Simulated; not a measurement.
**IrO2 under strain: Quadrupolar parameters**

The cell is a structure deposited in the COD, relaxed with PBE at fixed cell and then changed (z compressed by 2 %, ions relaxed).

```xyz
6
Lattice="4.4990 0.0000 0.0000 0.0000 4.4990 0.0000 0.0000 0.0000 3.0831" Properties=species:S:1:pos:R:3 pbc="T T T"
Ir    0.0000    0.0000    0.0000
Ir    2.2495    2.2495    1.5415
O     1.3770    1.3770    0.0000
O     0.8725    3.6265    1.5415
O     3.1220    3.1220    0.0000
O     3.6265    0.8725    1.5415
```

Atoms are numbered from 1 in the order listed; like atoms form one site, named after its first atom.

The numbers come from a DFT calculation (PBE, plane waves and PAW, scalar-relativistic, collinear spin, 420 eV cutoff, Γ-centred 10×10×15 k-points, Fermi–Dirac smearing 0.05 eV). Start moments as typed (μB): 1 on each Ir, none on the rest.

V_zz is the principal component of the electric field gradient with the largest magnitude, η = (V_xx − V_yy)/V_zz and C_Q = eQV_zz/h.

Ir-193: I = 3/2, Q = 751.0 mb; ¹⁷O: I = 5/2, Q = -25.58 mb. Nuclear quadrupole moments: year-2017 set (Pyykkö).

```json
{"site": "Ir", "atoms (order as listed)": "1, 2", "first shell": "6 O at 1.95–1.97 Å", "V_zz (10²¹ V/m²)": "-15.02", "η": "0.32", "C_Q (MHz)": "-273"}
{"site": "O", "atoms (order as listed)": "3, 4, 5, 6", "first shell": "3 Ir at 1.95–1.97 Å", "V_zz (10²¹ V/m²)": "-9.46", "η": "0.28", "C_Q (MHz)": "5.85"}
```

At O V_zz stands upright on the plane through its three neighbours (within 1°).

The run finds no gap above 0.1 eV (a metal, or nearly one), so the gradients can move by 10 % or more with the k-mesh. Spin–orbit coupling is left out, which by the program's warning shifts gradients at and beside heavy atoms such as Ir by some per cent, and by up to a factor of two. Semilocal functionals can leave a metal where correlation in the d or f shell opens a gap in the real compound, and that would change the values at and beside Ir. At this changed cell the PBE pressure is 15 GPa. The start moments die out, and the run ends without spin.

The relaxation (4 steps) took 58 s of wall time (58 s of CPU time) and 0.96 GiB at its peak, on 1 thread of Intel Xeon 6975P-C (Granite Rapids) (x86_64; 16 cores open to the job, memory cap 3.0 GiB, no GPU), a shared host with a load of 0.1 a core.
